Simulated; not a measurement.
**Al started on a Li site in rocksalt LiF, 64 atoms, charge 0**

All numbers come from an electronic-structure code (PAW, plane waves, no spin–orbit coupling) at the single k point (¼, ¼, ¼) without its symmetry partners. The atoms were relaxed with PBEsol in a fixed cell; other functionals are single points on those atoms unless said otherwise. The valence top and gap of the host come from its small cell on a dense mesh, with the band extrema sought between the mesh points, lined up by the mean potential, PBEsol gap 9.05 eV, HSE06 gap 11.54 eV.

Cell: a = 8.015 Å, b = 8.015 Å, c = 8.015 Å, α = 90.00°, β = 90.00°, γ = 90.00°.

Nearest atoms after relaxation, from the placed atom (for vacancies from the middle of the vacant sites): F at 1.99 Å, F at 2.00 Å, F at 2.03 Å, F at 2.38 Å, F at 2.41 Å, F at 2.43 Å, Li at 2.84 Å, Li at 2.86 Å.

Chemical potentials μ are those of reference phases of the elements at zero temperature by the same functional (the usual solids, diamond for C, grey Sn, and the molecules H2, N2, O2, F2, Cl2, Br2 and S8).

```
functional  E(defect) − E(host) − Σ nμ + q·E_VBM (eV)  monopole (eV)  alignment (eV)  formation energy at E_F = VBM (eV)  moment (μB)            wall time, shared host
    PBEsol                                       5.78           0.00            0.00                                5.78  0 (no spin)  28 s on NVIDIA H100 (relaxation)
```

Task: Estimate the formation energy and moment that HSE06 gives on these atoms.

Result: 6.31 eV at E_F = VBM, moment 0 (no spin).

HSE06 one-electron levels near the gap (the ten most localised at most), from the host's valence top:

```
level (eV)  spin  filling  atoms sharing it  element of the atom with most weight
      7.02  both     2.00               4.4                                    Al
     11.65  both     0.00              12.3                                    Al
     11.75  both     0.00              10.0                                    Al
```

All elements are taken at their own reference at once; growth conditions shift these energies, within the limits that competing phases set.

One k point and a cell of this size can leave errors of several tenths of an eV in such numbers.
